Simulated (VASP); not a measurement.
**NiCl2: single point with r2SCAN+U**

The system is NiCl2.

```
Ni Cl
1.0
     0.00000    2.99595    2.99595
     2.99595    0.00000    2.99595
     2.99595    2.99595    0.00000
Ni Cl
1 2
Direct
  0.00000 0.00000 0.00000
  0.25000 0.25000 0.25000
  0.75000 0.75000 0.75000
```

The cell comes from a database or a generator and needn't be the stable form of this composition.

| Property | Result |
| --- | --- |
| Program | VASP 6.6.1 |
| Task | single point |
| Functional | r2SCAN |
| Potentials or basis | VASP PAW PBE potentials, release 64 (Ni, Cl) |
| Cutoff | 520 eV |
| k mesh | 6 × 6 × 6 |
| Occupations | gaussian, width 0.05 eV |
| Spin | collinear spin, random start |
| Starting moments | [0.61, 0.0, 0.0] μB |
| Hubbard terms | Ni d U = 5 eV |

```yaml
Pressure: 3.0 GPa
Band_gap_on_the_k_mesh: none (metal or under the smearing width)
Net_moment: 2.00 μB per cell
Site_moments: Ni +1.54; Cl +0.22 μB
Valence_electrons_inside_the_program's_atomic_spheres: Ni 8.73; Cl 5.16
```

Levels at points of the mesh, in eV from the Fermi level:
Spin up:
```tsv
k point	band 10	band 11	band 12	band 13	band 14	band 15	band 16	band 17
(0.00, 0.00, 0.00)	-3.50	-2.42	-2.42	-2.42	3.04	5.25	5.25	5.25
(0.50, 0.00, 0.00)	-4.19	-4.19	-2.95	-2.95	5.15	7.77	8.58	8.58
(0.50, 0.50, 0.00)	-4.99	-1.39	-1.39	-1.25	2.85	7.42	9.43	9.88
```
Spin down:
| k point | band 9 | band 10 | band 11 | band 12 | band 13 | band 14 |
| --- | --- | --- | --- | --- | --- | --- |
| (0.00, 0.00, 0.00) | -2.11 | -2.11 | 0.40 | 0.40 | 0.40 | 3.35 |
| (0.50, 0.00, 0.00) | -3.66 | -3.66 | -0.45 | 0.21 | 0.21 | 5.60 |
| (0.50, 0.50, 0.00) | -2.39 | -0.88 | -0.44 | 0.46 | 0.46 | 3.14 |

Eigenvalues of the final occupation matrices:
```csv
site,spin,trace,eigenvalues
site 1 d,1,4.91,0.97 0.97 0.99 0.99 0.99
site 1 d,2,3.36,0.48 0.48 0.48 0.96 0.96
```

Run time: 120 s on 1 thread of Intel(R) Xeon(R) Platinum 8559C (Emerald Rapids), with other jobs on the host, peak memory 0.22 GiB.

Caveat: the PAW data sets were made with another functional, which shifts forces and pressure a little; a cell with one magnetic atom can't hold antiferromagnetic order, which such compounds often take. The state reached can hang on the start; a lower one may exist.
